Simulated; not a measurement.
# What DFT gives for FeI2

```xyz
6
Lattice="6.0830 3.5977 -0.0171 -1.9968 3.5443 0.0117 -0.0240 0.0087 6.7225" Properties=species:S:1:pos:R:3 pbc="T T T"
Fe   -1.6780    3.4897    0.0703
Fe    2.3388    3.8444    0.1246
I    -0.2443    2.8492    1.5204
I     1.9570    5.8176    1.9293
I     0.2081    4.6173    5.1833
I     4.2268    4.8193    5.1690
```

Method: r2SCAN, no spin polarisation; PAW, plane waves to 500 eV, 3×5×3 (shifted by 0.5, 0.5, 0.5 steps) mesh, gaussian occupations (width 0.122 eV), atoms fixed.

**Band edges.** Within 0.7 eV of the edges, the states project mainly on Fe d (83 %) and I p (15 %) below the gap and on Fe d (73 %) and I p (23 %) above it.
**Forces.** The largest is on Fe1: 6.86 eV/Å, components (-4.39, 2.34, -4.72). It makes 177° with the line to a nearest neighbour, I3 at 2.14 Å, pointing away from it.
**Electronic structure.** The gap on the k mesh is 0.68 eV; the mesh may miss the band edges, so the true gap of this level can be smaller.
**Stress.** The pressure is -1.2 GPa (compression positive), so with the atoms held at these fractions the cell would first shrink; the forces are large, so a full relaxation may end otherwise. The principal stresses -6.3, -4.0, 6.7 GPa differ, so its shape would change too.

Origin: a strained cell with displaced atoms, so it need not be a known compound. Caveats: no spin polarisation, so a magnetic state may lie lower; an odd or shifted mesh can miss the band edges, so this level's true gap may be smaller; no spin-orbit coupling, which can shift this gap by tenths of an eV; atoms or cell far from equilibrium.

Timing: the run behind this (6 atoms in its input) took 89 s on 2 threads (processor not recorded). The program was a development build.
